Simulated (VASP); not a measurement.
# Ga₇N₈: nudged elastic band

Ga₇N₈, defect, 15 atoms in the cell. PBE, nudged elastic band; PAW potentials Ga_d, N (PBE set).

Path: a Ga atom hops into a neighbouring Ga vacancy; Moving images: 1.

## Input

INCAR.step1:
```
PREC     = Normal         # precision mode
ENCUT    = 400            # plane-wave cutoff, eV
EDIFF    = 1E-6           # SCF threshold, eV
ISMEAR   = 0              # smearing method
SIGMA    = 0.05           # smearing width, eV
LREAL    = False          # projectors in reciprocal space
LASPH    = True           # aspherical terms in the spheres
NELM     = 100            # most SCF steps
ALGO     = Normal         # electronic algorithm
LWAVE    = False          # write WAVECAR
LCHARG   = False          # write CHGCAR
ISYM     = 0            
IBRION   = 2              # ionic algorithm
NSW      = 100            # ionic steps
ISIF     = 2              # what is computed and relaxed
EDIFFG   = -0.02          # ionic threshold
POTIM    = 0.5            # step
KPAR     = 8             
```

INCAR.step3, as INCAR.step1 but for:
```
- IBRION = 2
- ISIF = 2
- EDIFFG = -0.02
- POTIM = 0.5
+ IBRION = 1
+ POTIM = 0.3
+ EDIFFG = -0.05
+ SPRING = -5
+ IMAGES = 1
```

KPOINTS:
```
k-points
0
Gamma
  4 4 4
```

00/POSCAR:
```
Ga7N8
1.0
   -4.7700000000      2.7539607840      5.1660000000
    4.7700000000     -2.7539607840      5.1660000000
    1.5900000000      2.7539607840     -5.1660000000
Ga N
7 8
Direct
    0.9191468561      0.0809267475      0.4999862341
    0.9206329725      0.5888689114      0.0070127999
    0.4135977061      0.0818410744      0.9929524185
    0.3352908888      0.1696503887      0.5000114121
    0.8274327855      0.6629227217      0.4999886735
    0.8314938586      0.1647471880      0.0008827468
    0.3306213530      0.6638835655      0.9991346087
    0.6139294874      0.7824492775      0.5000061561
    0.1056505405      0.2709181959      0.5000242058
    0.1043310703      0.7721885519      0.0006862815
    0.6036523332      0.2715041326      0.9993285361
    0.5312196814      0.3411537652      0.4999924802
    0.0205947983      0.8528631926      0.4999876400
    0.9979084419      0.3414103789      0.9700795621
    0.5278305593      0.8713385748      0.0299262446
```

01/POSCAR:
```
Ga7N8
1.0
   -4.7700000000      2.7539607840      5.1660000000
    4.7700000000     -2.7539607840      5.1660000000
    1.5900000000      2.7539607840     -5.1660000000
Ga N
7 8
Direct
    0.9121152919      0.0618871646      0.4968923376
    0.9336231304      0.5835846196      0.0285323559
    0.4052232638      0.0553285098      0.9717439387
    0.3581777474      0.3651508843      0.5060578845
    0.8260018068      0.6525930191      0.4968210747
    0.8152109258      0.1446510026     -0.0162480942
    0.3312109522      0.6611637124      1.0166249962
    0.6046651778      0.7598894530      0.5000524933
    0.0731655052      0.2585006499      0.4998065825
    0.0982220757      0.7537650290     -0.0089173040
    0.6068440733      0.2620213091      1.0080616322
    0.5756170065      0.3331590900      0.4995836739
    0.0182101491      0.8407177097      0.5013141976
    1.0020551786      0.3312407095      0.9784476522
    0.5229910485      0.8530138041      0.0212265788
```

02/POSCAR:
```
Ga7N8
1.0
   -4.7700000000      2.7539607840      5.1660000000
    4.7700000000     -2.7539607840      5.1660000000
    1.5900000000      2.7539607840     -5.1660000000
Ga N
7 8
Direct
    0.9140951054      0.0575137389      0.5000118790
    0.9091932907      0.5537180785      0.0008830914
    0.4083266677      0.0528424775      0.9991363974
    0.4073681212      0.5496556548      0.4999899431
    0.8253763188      0.6413742957      0.4999961021
    0.8262872927      0.1358190849     -0.0070472579
    0.3333120000      0.6428568737      1.0070131769
    0.5973051622      0.7428144613      0.4999826529
    0.0855993792      0.2534412147      0.4999914177
    0.0858521075      0.7201265762     -0.0299246551
    0.6157815944      0.2500532436      1.0299231043
    0.5268936845      0.3361517384      0.5000085229
    0.0153603479      0.8278707208      0.5000197598
    1.0159498870      0.3258759257      0.9993287450
    0.5166323738      0.8265525820      0.0006871205
```

POSCAR.step1:
```
Ga7N8
1.0
   -4.7700000000      2.7539607840      5.1660000000
    4.7700000000     -2.7539607840      5.1660000000
    1.5900000000      2.7539607840     -5.1660000000
Ga N
7 8
Direct
    0.9166666666      0.0833333334      0.5000000000
    0.9166666666      0.5833333334      0.0000000000
    0.4166666666      0.0833333333      0.0000000000
    0.3333333333      0.1666666667      0.5000000000
    0.8333333333      0.6666666666      0.5000000000
    0.8333333333      0.1666666666      0.0000000000
    0.3333333333      0.6666666666      0.0000000000
    0.6041666666      0.7708333333      0.5000000000
    0.1041666667      0.2708333334      0.5000000000
    0.1041666667      0.7708333334      0.0000000000
    0.6041666666      0.2708333334      0.0000000000
    0.5208333333      0.3541666667      0.5000000000
    0.0208333334      0.8541666667      0.5000000000
    0.0208333333      0.3541666666      0.0000000000
    0.5208333333      0.8541666666      0.0000000000
```

POSCAR.step2:
```
Ga7N8
1.0
   -4.7700000000      2.7539607840      5.1660000000
    4.7700000000     -2.7539607840      5.1660000000
    1.5900000000      2.7539607840     -5.1660000000
Ga N
7 8
Direct
    0.9166666666      0.0833333334      0.5000000000
    0.9166666666      0.5833333334      0.0000000000
    0.4166666666      0.0833333333      0.0000000000
    0.4166666666      0.5833333334      0.5000000000
    0.8333333333      0.6666666666      0.5000000000
    0.8333333333      0.1666666666      0.0000000000
    0.3333333333      0.6666666666      0.0000000000
    0.6041666666      0.7708333333      0.5000000000
    0.1041666667      0.2708333334      0.5000000000
    0.1041666667      0.7708333334      0.0000000000
    0.6041666666      0.2708333334      0.0000000000
    0.5208333333      0.3541666667      0.5000000000
    0.0208333334      0.8541666667      0.5000000000
    0.0208333333      0.3541666666      0.0000000000
    0.5208333333      0.8541666666      0.0000000000
```

Commands (each step's output is kept before the next begins):
```
cat potpaw_PBE.64/Ga_d/POTCAR potpaw_PBE.64/N/POTCAR > POTCAR
cp INCAR.step1 INCAR
cp POSCAR.step1 POSCAR
mpirun -np 8 vasp_std > vasp.out
cp POSCAR.step2 POSCAR
mpirun -np 8 vasp_std > vasp.out
# 00 and 02 hold the relaxed ends; the images between are interpolated (pair-distance (IDPP))
cp INCAR.step3 INCAR
mpirun -np 8 vasp_std > vasp.out
```

## Result

- Barrier (eV): 2.350
- Barrier of the reverse step (eV): 2.350
- Energy of the second end over the first (eV): 0.000
- Top of the path (share of its length): 0.43
- Length of the path (Å): 3.54
- Steps of the band: 18
- Ionic steps, all stages: 38
- Electronic steps, all stages: 417

Energy along the relaxed band:

| Image | Distance along the path (Å) | Energy above the first end (eV) | Slope along the path (eV/Å) | Largest force across the path (eV/Å) |
|---|---|---|---|---|
| 0 | 0.000 | 0.000 | relaxed end |  |
| 1 | 1.769 | 2.158 | -1.677 | 0.050 |
| 2 | 3.537 | -0.000 | relaxed end |  |

The cell is GaN (16 atoms) with one Ga atom missing.

No image sits on the top: the highest one reads 2.158 eV, and the cubic through energies and slopes puts the barrier at 2.350 eV.

The two ends have the same energy within 0.01 eV.

Limits: the run has no spin polarisation, which an open-shell defect would need; the cell holds 15 atoms, so the vacancy or interstitial meets its own images and the barrier isn't that of a lone defect; a single image in the middle can't show two humps with a dip between them, and says nothing of the springs.

VASP 6.6.1 took 1587 s on 8 cores (Intel Xeon Platinum 8488C (Sapphire Rapids)), a shared host.
